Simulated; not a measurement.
Method: DFT PBE, scalar-relativistic, plane waves, PAW. Settings: cutoff 420 eV, Γ-centred meshes spaced at most about 0.3 Å⁻¹, and about 0.25 Å⁻¹ or finer for metals (2π included), Gaussian smearing. Spin is collinear in cells that carry moments; the others ran without spin or lost their moments.

All energies are static (0 K, no zero-point motion).

Question: Which of these relaxed structures of CoGe3Pd is the lowest in energy?
A.
(parallel moments up to 1.9 μB)
```xyz
5
Lattice="4.7119 0.0000 0.0000 0.0000 4.7119 0.0000 0.0000 0.0000 4.8060" Properties=species:S:1:pos:R:3 pbc="T T T"
Ge    0.0000    2.3560    0.0000
Ge    2.3560    0.0000    0.0000
Ge    2.3560    2.3560    2.4030
Co    0.0000    0.0000    2.4030
Pd    0.0000    0.0000    0.0000
```

B.
(no moments)
```xyz
5
Lattice="4.4989 0.0000 0.0000 0.0000 4.4989 0.0000 0.0000 0.0000 4.4989" Properties=species:S:1:pos:R:3 pbc="T T T"
Co    0.0000    0.0000    0.0000
Ge    2.2494    0.0000    0.0000
Ge    0.0000    2.2494    0.0000
Ge    0.0000    0.0000    2.2494
Pd    2.2494    2.2494    2.2494
```

Answer: B. The other, A, lies 0.49 eV/atom higher. Forms: B antiperovskite type, Pm-3m; A P4/mmm. Counting Ge atoms around Co and Pd (those within 1.25 times the shortest such distance or 1.15 times the sum of covalent radii; the shortest distance is added where it is long for a bond): B has Co 6, Pd 12 from 3.2 Å; A has Co 12 from 3.3 Å, Pd 4. Both come from invented guesses. Even the lowest of the cells shown lies +0.21 eV/atom against the elements.

The magnetic state reached may not be the lowest. Cells relaxed within their symmetry can be saddle points. Some types were kept out of the candidates beforehand, so the set may lack a known form.
